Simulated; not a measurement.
**Computed properties of KCl (honeycomb monolayer)**

All numbers come from an electronic-structure code. Values at 0 K without nuclear motion; spin polarisation is off, and the phase may be a hypothetical one.

KCl (honeycomb monolayer), relaxed with r2SCAN. The sheet's in-plane cell has a = 5.153 Å, b = 5.153 Å (γ = 120.0°), and its outermost atoms lie 0.01 Å apart along the normal. K has 3 Cl at 2.98 Å; Cl has 3 K at 2.98 Å.

```cif
data_structure
_symmetry_space_group_name_H-M 'P 1'
_symmetry_Int_Tables_number 1
_cell_length_a 5.1534
_cell_length_b 5.1534
_cell_length_c 24.6000
_cell_angle_alpha 90.000
_cell_angle_beta 90.000
_cell_angle_gamma 120.000
_cell_volume 565.79
loop_
_atom_site_label
_atom_site_type_symbol
_atom_site_fract_x
_atom_site_fract_y
_atom_site_fract_z
_atom_site_occupancy
K1 K 0.33333 0.66667 0.33350 1
Cl1 Cl 0.66667 0.33333 0.33317 1
```
Periodic in the plane only; c spans the vacuum.

Gaps on the r2SCAN cell, each the least over its mesh and the special points:
```
  level  k mesh  gap (eV)      kind  edges  least direct gap (eV)
    LDA   6×6×1      4.76  indirect  K → Γ                   4.78
    PBE   6×6×1      4.77  indirect  K → Γ                   4.78
 r2SCAN   6×6×1      5.61  indirect  K → Γ                   5.61
r2SCANh   6×6×1      6.23  indirect  K → Γ                   6.24
  HSE06   6×6×1      5.94  indirect  K → Γ                   5.96
   PBE0   6×6×1      6.65  indirect  K → Γ                   6.66
```
PBE: smearing of 0.02 eV; the others have fixed occupations.
Wave cutoffs: 420 eV, 500 eV (r2SCAN, r2SCANh). Set aside, since their points miss a band edge that the other levels read or their mesh is too coarse: LC-ωPBE.

HSE06 gives an indirect gap of 5.94 eV, from K to Γ; the least direct gap is 5.96 eV at Γ. Least and direct gap differ so little that the kind isn't settled.

r2SCAN covers 71 % of the step from PBE to HSE06. Direct and least gap lie within 0.04 eV at some levels, so the kind of gap isn't settled.

Timing: 8 timed runs behind this (inputs of 2 atoms) took 2.9 to 49 s of wall time each (median 13 s), on 2 threads of AMD EPYC 7R13 (Zen 3), plus one NVIDIA H100 GPU for 5 of the runs. For example: LDA single point, 2.9 s on 2 threads; PBE band structure, 5.9 s on 2 threads; r2SCAN single point, 9.6 s on 2 threads; PBE relaxation, 17 s on one NVIDIA H100 GPU, with 2 threads; r2SCANh single point, 35 s on one NVIDIA H100 GPU, with 2 threads; PBE0 single point, 49 s on one NVIDIA H100 GPU, with 2 threads. This isn't a like-for-like benchmark. The hosts were shared with other jobs. The program was a development build.
